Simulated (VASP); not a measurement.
# TaS2 in VASP: single point with HSE06

Aim: the single point of TaS2 with HSE06.

Everything below comes from runs of VASP 6.6.1. Logs are shortened: lines on timing, memory, paths and dates and some standing lists are left out, and cuts for length are marked.

### Step 1. The sheet as given

The cell holds a sheet with vacuum, 3 atoms: a = 3.318 Å, b = 3.318 Å, c = 19.130 Å, α = 90.00°, β = 90.00°, γ = 120.00°.

The cell was built by a generator and needn't be a form met in nature.

### Step 2. Single point, HSE06

Contents of POSCAR:

```
TaS2
1.0
    3.3178010484      0.0000000000      0.0000000000
   -1.6589005242      2.8732999926      0.0000000000
    0.0000000000      0.0000000000     19.1295207652
S Ta
2 1
Direct
    0.6666666667      0.3333333333      0.4182017991
    0.6666666667      0.3333333333      0.5817982009
    0.3333333333      0.6666666667      0.5000000000
```

Contents of INCAR.step1:

```
PREC     = Accurate       # precision mode
ENCUT    = 520            # plane-wave cutoff, eV
EDIFF    = 1E-5           # SCF threshold, eV
ISMEAR   = 0              # smearing method
SIGMA    = 0.08           # smearing width, eV
LREAL    = False          # projectors in reciprocal space
LASPH    = True           # aspherical terms in the spheres
NELM     = 100            # most SCF steps
ALGO     = Normal         # electronic algorithm
ISIF     = 2              # what is computed and relaxed
LWAVE    = True           # write WAVECAR
LCHARG   = False          # write CHGCAR
LDIPOL   = True         
IDIPOL   = 3            
DIPOL    = 0.5 0.5 0.500
GGA      = PE             # functional
NBANDS   = 18             # bands
```

Contents of INCAR.step2:

```
PREC     = Accurate       # precision mode
ENCUT    = 520            # plane-wave cutoff, eV
EDIFF    = 1E-6           # SCF threshold, eV
ISMEAR   = 0              # smearing method
SIGMA    = 0.08           # smearing width, eV
LREAL    = False          # projectors in reciprocal space
LASPH    = True           # aspherical terms in the spheres
NELM     = 100            # most SCF steps
ALGO     = Normal         # electronic algorithm
ISIF     = 2              # what is computed and relaxed
LWAVE    = False          # write WAVECAR
LCHARG   = False          # write CHGCAR
LDIPOL   = True         
IDIPOL   = 3            
DIPOL    = 0.5 0.5 0.500
GGA      = PE             # functional
LHFCALC  = True           # exact exchange
HFSCREEN = 0.2079         # screening, 1/A
PRECFOCK = Normal       
ISTART   = 1            
NBANDS   = 18             # bands
```

Contents of KPOINTS:

```
Automatic mesh
0
Gamma
  6 6 1
```

Potentials or basis: VASP PAW PBE potentials, release 64 (S, Ta_pv).

On the command line:

```console
$ cat potpaw_PBE.64/S/POTCAR potpaw_PBE.64/Ta_pv/POTCAR > POTCAR
$ cp INCAR.step1 INCAR
$ mpirun -np 1 vasp_std > vasp.out
$ cp INCAR.step2 INCAR
$ mpirun -np 1 vasp_std > vasp.out
```

OUTCAR:

```text
PREC = Accurate
   ENCUT = 520
   EDIFF = 1E-6
   ISMEAR = 0
   LREAL = False
   LASPH = True
   NELM = 100
   ISIF = 2
   GGA = PE
   LHFCALC = True
   HFSCREEN = 0.2079
   PRECFOCK = Normal
   ISTART = 1

 ion  position               nearest neighbor table
   1  0.667  0.333  0.418-   3 2.47   3 2.47   3 2.47
   2  0.667  0.333  0.582-   3 2.47   3 2.47   3 2.47
   3  0.333  0.667  0.500-   1 2.47   2 2.47   1 2.47   2 2.47   1 2.47   2 2.47

  LATTYP: Found a hexagonal cell.
 ALAT       =     3.3178010484
 C/A-ratio  =     5.7657226838

  Lattice vectors:

 A1 = (   3.3178010484,   0.0000000000,   0.0000000000)
 A2 = (  -1.6589005242,   2.8732999926,   0.0000000000)
 A3 = (   0.0000000000,   0.0000000000,  19.1295207652)

Analysis of symmetry for initial positions (statically):
=====================================================================
 Subroutine PRICEL returns:
 Original cell was already a primitive cell.

 Routine SETGRP: Setting up the symmetry group for a
 hexagonal supercell.

 Subroutine GETGRP returns: Found 12 space group operations
 (whereof 12 operations were pure point group operations)
 out of a pool of 24 trial point group operations.

The static configuration has the point symmetry D_3h.

Analysis of symmetry for dynamics (positions and initial velocities):
=====================================================================
 Subroutine PRICEL returns:
 Original cell was already a primitive cell.

 Routine SETGRP: Setting up the symmetry group for a
 hexagonal supercell.

 Subroutine GETGRP returns: Found 12 space group operations
 (whereof 12 operations were pure point group operations)
 out of a pool of 24 trial point group operations.

The dynamic configuration has the point symmetry D_3h.

 Subroutine INISYM returns: Found 12 space group operations
 (whereof 12 operations are pure point group operations),
 and found     1 'primitive' translations

----------------------------------------------------------------------------------------

                                     Primitive cell

  volume of cell :     182.3624

  direct lattice vectors                    reciprocal lattice vectors
     3.317801048  0.000000000  0.000000000     0.301404450  0.174015940  0.000000000
    -1.658900524  2.873299993  0.000000000     0.000000000  0.348031881  0.000000000
     0.000000000  0.000000000 19.129520765     0.000000000  0.000000000  0.052275225

  length of vectors
     3.317801048  3.317801048 19.129520765     0.348031881  0.348031881  0.052275225

  position of ions in fractional coordinates (direct lattice)
     0.666666667  0.333333333  0.418201799
     0.666666667  0.333333333  0.581798201
     0.333333333  0.666666667  0.500000000

  ion indices of the primitive-cell ions
   primitive index   ion index
                 1           1
                 2           2
                 3           3

----------------------------------------------------------------------------------------

 KPOINTS: Automatic mesh

Automatic generation of k-mesh.
 Grid dimensions read from file:
 generate k-points for:    6    6    1

 Generating k-lattice:

  Cartesian coordinates                     Fractional coordinates (reciprocal lattice)
     0.050234075  0.029002657  0.000000000     0.166666667  0.000000000  0.000000000
     0.000000000  0.058005313  0.000000000     0.000000000  0.166666667  0.000000000
     0.000000000  0.000000000  0.052275225     0.000000000  0.000000000  1.000000000

  Length of vectors
     0.058005313  0.058005313  0.052275225

  Shift w.r.t. Gamma in fractional coordinates (k-lattice)
     0.000000000  0.000000000  0.000000000

 Subroutine IBZKPT returns following result:
 ===========================================

 Found      7 irreducible k-points:

 Following reciprocal coordinates:
            Coordinates               Weight
  0.000000  0.000000  0.000000      1.000000
  0.166667  0.000000  0.000000      6.000000
  0.333333  0.000000  0.000000      6.000000
  0.500000  0.000000  0.000000      3.000000
  0.166667  0.166667  0.000000      6.000000
  0.333333  0.166667  0.000000     12.000000
  0.333333  0.333333  0.000000      2.000000
   k-points           NKPTS =      7   k-points in BZ     NKDIM =     36   number of bands    NBANDS=     18
   number of dos      NEDOS =    301   number of ions     NIONS =      3
   total plane-waves  NPLWV = 112896
   dimension x,y,z NGX =    28 NGY =   28 NGZ =  144
   dimension x,y,z NGXF=    56 NGYF=   56 NGZF=  288
   ions per type =               2   1
   NGX,Y,Z   is equivalent  to a cutoff of  14.03, 14.03, 12.51 a.u.
   NGXF,Y,Z  is equivalent  to a cutoff of  28.06, 28.06, 25.03 a.u.
 SYSTEM =  unknown system
   PREC   = accura    normal or accurate (medium, high low for compatibility)
   ISTART =      1    job   : 0-new  1-cont  2-samecut
   ICHARG =      0    charge: 1-file 2-atom 10-const
   ISPIN  =      1    spin polarized calculation?
   LNONCOLLINEAR =      F non collinear calculations
   LSORBIT =      F    spin-orbit coupling
   LASPH  =      T    aspherical Exc in radial PAW
   ENCUT  =  520.0 eV  38.22 Ry    6.18 a.u.   6.17  6.17 35.57*2*pi/ulx,y,z
   NELM   =    100;   NELMIN=  2; NELMDL=  0     # of ELM steps
   EDIFF  = 0.1E-05   stopping-criterion for ELM
   LREAL  =      F    real-space projection
   EDIFFG = 0.1E-04   stopping-criterion for IOM
   NSW    =      0    number of steps for IOM
   IBRION =     -1    ionic relax: 0-MD 1-quasi-New 2-CG
   NFREE  =      0    steps in history (QN), initial steepest desc. (CG)
   ISIF   =      2    stress and relaxation
   ISYM   =      3    0-nonsym 1-usesym 2-fastsym
   POTIM  = 0.5000    time-step for ionic-motion
   TEBEG  =    0.0;   TEEND  =   0.0 temperature during run
   PSTRESS=    0.0 pullay stress
   NELECT =      23.0000    total number of electrons
   NUPDOWN=      -1.0000    fix difference up-down
   EMIN   =  10.00;   EMAX   =-10.00  energy-range for DOS
   EFERMI =   0.00;   METHOD = LEGACY
   ISMEAR =     0;   SIGMA  =   0.08  broadening in eV -4-tet -1-fermi 0-gaus
   EFERMI_NEDOS =   21; number of points for ismear=-14 and -15
   IALGO  =     38    algorithm
   IMIX   =      1    mixing-type and parameters
     AMIX     =   0.40;   BMIX     =  1.00
     AMIX_MAG =   1.60;   BMIX_MAG =  1.00
  volume/ion in A,a.u.               =      60.79       410.21
  Fermi-wavevector in a.u.,A,eV,Ry     =   0.820992  1.551450  9.170708  0.674028
  Thomas-Fermi vector in A             =   1.932072
   LORBIT       =      0    0 simple, 1 ext, 2 COOP (PROOUT), +10 PAW based schemes
   GGA     = PE    functional components
   LHFCALC =     T    Hartree Fock is set to
   PRECFOCK=normal    Normal, Fast or Accurate (Low or Medium for compatibility)
   ENCUT4O =  -1.0   cutoff for four orbital integrals eV
   NKREDX  =     1    reduce k-point grid by
   NKREDY  =     1    reduce k-point grid by
   NKREDZ  =     1    reduce k-point grid by
   AEXX    =    0.2500 exact exchange contribution
   HFSCREEN=    0.2079 screening length (either q_TF or 0.3 A-1)
   HFSCREENC=   0.2079 screening length for correlation (either q_TF or 0.3 A-1)
   ENCUTFOCK=  -1.0 apply spherical cutoff to Coloumb kernel
   IVDW    =     0    specifies the selected vdW correction
   LEPSILON=     F    determine dielectric tensor
   LRPA    =     F    only Hartree local field effects (RPA)
 non-spin polarized calculation
 Gauss-broadening in eV      SIGMA  =   0.08
  energy-cutoff  :      520.00
  volume of cell :      182.36
 maximum number of plane-waves:      4940
 NGX is ok and might be reduce to    28
  NGX = 20; NGY = 20; NGZ =112

 dipolmoment           0.000000      0.000000      0.000000 electrons x Angstroem

 number of electron      22.9999997 magnetization

 dipolmoment           0.000000      0.000000     -0.000000 electrons x Angstroem

 Free energy of the ion-electron system (eV)
  ---------------------------------------------------
  ext. energy  EPLUGINS =         0.00000000
  ---------------------------------------------------
  free energy    TOTEN  =       -27.35604831 eV

  energy without entropy =      -27.33939560  energy(sigma->0) =      -27.34772195

 E-fermi :  -2.6668     XC(G=0):  -3.1678

 val. band max:       -2.7371558791   @ k =   0.1667   0.1667   0.0000
 cond. band min:      -2.6377185940   @ k =   0.3333   0.1667   0.0000
 fundamental gap:      0.0994372851
 Fermi energy:        -2.6668248638

 k-point     1 :       0.0000    0.0000    0.0000
  band No.  band energies     occupation
      1     -39.8485      2.00000
      2     -39.7009      2.00000
      3     -39.7009      2.00000
      4     -18.6081      2.00000
      5     -16.8877      2.00000
      6      -9.2686      2.00000
[... 10 lines left out ...]
     17       2.5428      0.00000
     18       3.3072      0.00000

 k-point     2 :       0.1667    0.0000    0.0000
  band No.  band energies     occupation
      1     -39.8314      2.00000
      2     -39.7970      2.00000
      3     -39.7227      2.00000
      4     -18.1880      2.00000
      5     -16.7628      2.00000
      6      -8.7778      2.00000
[... 10 lines left out ...]
     17       3.6028      0.00000
     18       3.8341      0.00000

 k-point     3 :       0.3333    0.0000    0.0000
  band No.  band energies     occupation
      1     -39.9846      2.00000
      2     -39.7966      2.00000
      3     -39.7658      2.00000
      4     -17.2333      2.00000
      5     -16.4834      2.00000
      6      -8.7248      2.00000
[... 10 lines left out ...]
     17       4.6107      0.00000
     18       5.1016      0.00000

 k-point     4 :       0.5000    0.0000    0.0000
  band No.  band energies     occupation
      1     -40.0764      2.00000
      2     -39.7872      2.00000
      3     -39.7789      2.00000
      4     -16.6629      2.00000
      5     -16.3247      2.00000
      6      -9.4501      2.00000
[... 10 lines left out ...]
     17       3.3434      0.00000
     18       5.8784      0.00000

 k-point     5 :       0.1667    0.1667    0.0000
  band No.  band energies     occupation
      1     -39.9205      2.00000
      2     -39.8054      2.00000
      3     -39.7735      2.00000
      4     -17.4925      2.00000
      5     -16.5544      2.00000
      6      -8.2015      2.00000
[... 10 lines left out ...]
     17       4.5758      0.00000
     18       4.7659      0.00000

 k-point     6 :       0.3333    0.1667    0.0000
  band No.  band energies     occupation
      1     -40.0296      2.00000
      2     -39.8367      2.00000
      3     -39.7790      2.00000
      4     -16.6793      2.00000
      5     -16.3093      2.00000
      6      -8.9008      2.00000
[... 10 lines left out ...]
     17       4.5561      0.00000
     18       6.1203      0.00000

 k-point     7 :       0.3333    0.3333    0.0000
  band No.  band energies     occupation
      1     -39.9835      2.00000
      2     -39.9419      2.00000
      3     -39.7703      2.00000
      4     -16.3866      2.00000
      5     -16.2019      2.00000
      6      -8.5772      2.00000
[... 10 lines left out ...]
     17       5.1205      0.00000
     18       5.1900      0.00000

------------------------ aborting loop because EDIFF is reached ----------------------------------------

 vacuum level on the upper side and lower side of the slab       (xc-potential included)         0.001         0.001

  FORCE on cell =-STRESS in cart. coord.  units (eV):
  Direction    XX          YY          ZZ          XY          YZ          ZX
  --------------------------------------------------------------------------------------
  -------------------------------------------------------------------------------------
  Total       -0.4342662     -0.4342662     -0.9042360      0.0000000      0.0000000      0.0000000
  in kB       -3.8153222     -3.8153222     -7.9443243      0.0000000      0.0000000      0.0000000
  external PRESSURE =      -5.1916562 kB  Pullay stress =       0.0000000 kB

 VOLUME and BASIS-vectors are now :
 -----------------------------------------------------------------------------
  energy-cutoff  :      520.00
  volume of cell :      182.36
      direct lattice vectors                 reciprocal lattice vectors
     3.317801048  0.000000000  0.000000000     0.301404450  0.174015940  0.000000000
    -1.658900524  2.873299993  0.000000000     0.000000000  0.348031881  0.000000000
     0.000000000  0.000000000 19.129520765     0.000000000  0.000000000  0.052275225

 POSITION                                       TOTAL-FORCE (eV/Angst)
 -----------------------------------------------------------------------------------
      1.65890      0.95777      8.00000         0.000000      0.000000      0.277435
      1.65890      0.95777     11.12952        -0.000000      0.000000     -0.277435
     -0.00000      1.91553      9.56476        -0.000000      0.000000      0.000000
 -----------------------------------------------------------------------------------
    total drift:                               -0.000000      0.000000     -0.000004

  FREE ENERGIE OF THE ION-ELECTRON SYSTEM (eV)
  ---------------------------------------------------
  free  energy   TOTEN  =       -27.3560483059 eV

  energy  without entropy=      -27.3393955974  energy(sigma->0) =      -27.34772195

 vacuum level on the upper side and lower side of the slab         3.375         3.375
```

It took 18 min on 1 thread of Intel Xeon Platinum 8488C (Sapphire Rapids), shared host; peak memory 0.45 GiB.

What came out:

| Quantity | Value |
| --- | --- |
| Free energy | -27.3560 eV |
| Largest force | 0.277 eV/Å |
| Band gap on the k mesh | none (metal or under the smearing width) |

Forces on the atoms (eV/Å):
```
S    0.000  0.000  0.277
S    0.000  0.000 -0.277
Ta   0.000  0.000  0.000
```

Caveat: the k mesh is coarse (spacing up to 0.36 Å⁻¹), so the values aren't converged, least of all with exact exchange; the PAW data sets were made with another functional, which shifts forces and pressure a little.
